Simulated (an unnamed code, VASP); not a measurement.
# Two plane-wave programs on MgO

```
Mg O
1.0
     0.00000    3.55391    2.95471
     2.03791    0.00000    2.95471
     2.03791    3.55391    0.00000
Mg O
2 2
Cartesian
  2.0379 1.7770 2.7061
  2.0379 5.3309 2.7061
  2.7172 3.5539 1.9698
  1.3586 3.5539 1.9698
```

Alike in both runs: task relaxation of cell and atoms; functional PBE; k mesh 6 × 6 × 6; occupations gaussian, width 0.1 eV; no spin polarisation.

|  | VASP | unnamed code |
| --- | --- | --- |
| version | VASP 6.6.1 | unnamed code |
| potentials or method | VASP PAW PBE potentials, release 64 (Mg, O) | scalar-relativistic, plane waves, PAW |
| plane-wave cutoff (eV) | 600 | 420 |
| valence electrons in the cell | 16 | 32 |

|  | VASP | unnamed code | unnamed code less VASP |
| --- | --- | --- | --- |
| gap on the k mesh at the Fermi level, each at its own relaxed structure (eV) | 1.78 | 2.12 | +0.339 |
| relaxed volume (Å³/atom) | 14.31 | 18.15 | +3.840 |
| relaxed cell length with the largest relative difference (Å) | 4.589 | 5.347 | +0.7580 |
| energy change over the relaxation (meV/atom) | -2813 | -2881 | -67.9 |

One of these differences is far larger than is usual between the two programs; its cause wasn't traced. The two sets of potentials don't hold the same shells in valence.

Caveats: the volume moved by over 15 % (VASP). A k mesh can miss the band edges.

Run times:

- unnamed code: 185 s of wall time on 1 thread of an Intel Xeon Platinum 8259CL (Skylake/Cascade Lake), started by `dft run input.yaml --threads 1 --pin off --max-ram 2560MiB --backend cpu --events-out ev --progress --plain --runs-dir out`.

Each time is that of a single run on a shared host, so it is rough. The unnamed code's time covers its whole relaxation, of 27 steps. The unnamed code was a development build. These times show the scale of the cost.
